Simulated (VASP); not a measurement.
# ZnSe in VASP: how settings move the PBE single point

Aim: see what changed inputs do to the PBE single point of ZnSe (zincblende), under +2.0 % strain along z alone.

Program: VASP 6.6.1. PAW datasets, plane waves. The values are computed, spin-unpolarised (in the reference), and not measurements.

**1. The structure to begin with**

The cell comes from an earlier relaxation with r2SCAN in another program, then strained, with the atoms relaxed again. Some of the altered inputs switch spin polarisation on.

Space group I-4m2 (No. 119), tetragonal; conventional cell a = 4.006 Å, c = 5.778 Å, 23.18 Å³ an atom. Zn has 4 Se at 2.47 Å; Se has 4 Zn at 2.47 Å.

The structure in full:

```xyz
2
Lattice="0.0000 2.8324 2.8891 2.8324 0.0000 2.8891 2.8324 2.8324 0.0000" Properties=species:S:1:pos:R:3 pbc="T T T"
Zn    0.0000    0.0000    0.0000
Se    1.4162    1.4162    1.4445
```

**2. Reference**

Input file INCAR:

```
ENCUT = 520.000000
SIGMA = 0.020000
EDIFF = 1.00e-07
GGA = PE
PREC = Accurate
IBRION = -1
ISIF = 2
ISMEAR = -1
NBANDS = 16
NELM = 120
NSW = 0
LASPH = .TRUE.
LCHARG = .TRUE.
LELF = .TRUE.
LWAVE = .FALSE.
LREAL = .FALSE.
```

Input file KPOINTS:

```
KPOINTS created by Atomic Simulation Environment
0
Gamma
8 8 8
0 0 0
```

Input file POSCAR:

```
Zn Se
 1.0000000000000000
     0.0000000000000000    2.8324206844000002    2.8890690980999998
     2.8324206844000002    0.0000000000000000    2.8890690980999998
     2.8324206844000002    2.8324206844000002    0.0000000000000000
 Zn  Se
   1   1
Cartesian
  0.0000000000000000  0.0000000000000000  0.0000000000000000
  1.4162103422000001  1.4162103422000001  1.4445345490500001
```

A file KPOINTS_OPT adds named points for the levels; it doesn't enter the self-consistent loop.

Potentials: the recommended PBE PAW datasets, 18 valence electrons.

Run with:

```bash
> mpirun -np 1 vasp_std
```

**3. Variant 1**

Input file INCAR:

```
ENCUT = 520.000000
SIGMA = 0.020000
EDIFF = 1.00e-07
PREC = Accurate
IBRION = -1
ISIF = 2
ISMEAR = -1
NBANDS = 16
NELM = 120
NSW = 0
LASPH = .TRUE.
LCHARG = .FALSE.
LWAVE = .FALSE.
LREAL = .FALSE.
GGA = PS
```

KPOINTS is that of step 2.

POSCAR is that of step 2.

**4. Variant 2**

Input file INCAR:

```
ENCUT = 520.000000
GGA = PE
PREC = Accurate
IBRION = -1
ISIF = 2
NBANDS = 16
NELM = 120
NSW = 0
LASPH = .TRUE.
LCHARG = .FALSE.
LWAVE = .FALSE.
LREAL = .FALSE.
EDIFF = 1e-08
ISMEAR = 1
SIGMA = 0.01
ISPIN = 2
MAGMOM = 0.5 0.5
```

KPOINTS is that of step 2.

POSCAR is that of step 2.

**5. Variant 3**

Input file INCAR:

```
ENCUT = 520.000000
EDIFF = 1.00e-07
GGA = PE
PREC = Accurate
IBRION = -1
ISIF = 2
NBANDS = 16
NELM = 120
NSW = 0
LASPH = .TRUE.
LCHARG = .FALSE.
LWAVE = .FALSE.
LREAL = .FALSE.
ISMEAR = -4
SIGMA = 0.2
```

KPOINTS is that of step 2.

POSCAR is that of step 2.

**6. Variant 4**

Edit INCAR of step 2 so:

```diff
@@ -9,8 +9,7 @@
 NBANDS = 16
-NELM = 120
 NSW = 0
 LASPH = .TRUE.
-LCHARG = .TRUE.
-LELF = .TRUE.
+LCHARG = .FALSE.
 LWAVE = .FALSE.
 LREAL = .FALSE.
+NELM = 5
```

KPOINTS is that of step 2.

POSCAR is that of step 2.

Before running it: what results should come out? Wanted: for each run, changed; ending; energy change; pressure; electronic steps; usable.

**Answer**, as computed:

| run | changed | ending | energy change (meV/atom) | pressure (GPa) | gap on the mesh (eV; negative: overlap) | electronic steps | time | usable |
| --- | --- | --- | --- | --- | --- | --- | --- | --- |
| ref. | – | converged | 0 | 1.1 | 1.19 | 14 | 46 s | yes |
| 1 | GGA = PS | converged | – | -2.0 | 1.07 | 14 | 42 s | yes |
| 2 | EDIFF = 1e-08, ISMEAR = 1, SIGMA = 0.01, ISPIN = 2, MAGMOM = 0.5 0.5 | converged | 0.0 | 1.2 | – | 17 | 93 s | yes |
| 3 | ISMEAR = -4, SIGMA = 0.2 | converged | 0.0 | 1.1 | 1.19 | 14 | 43 s | yes |
| 4 | NELM = 5 | not converged | – | – | – | 5 | 15 s | no |

Of 4 altered inputs, 1 gave no result, 3 gave usable results.

Run times: 5 timed runs behind this (inputs of 2 atoms; 1 unconverged or failed) lasted 15 to 93 s of wall time each (median 43 s), on one MPI rank of Intel Xeon Platinum 8488C. Of these: PBE single point, 46 s. The hosts were shared, so the times are rough.
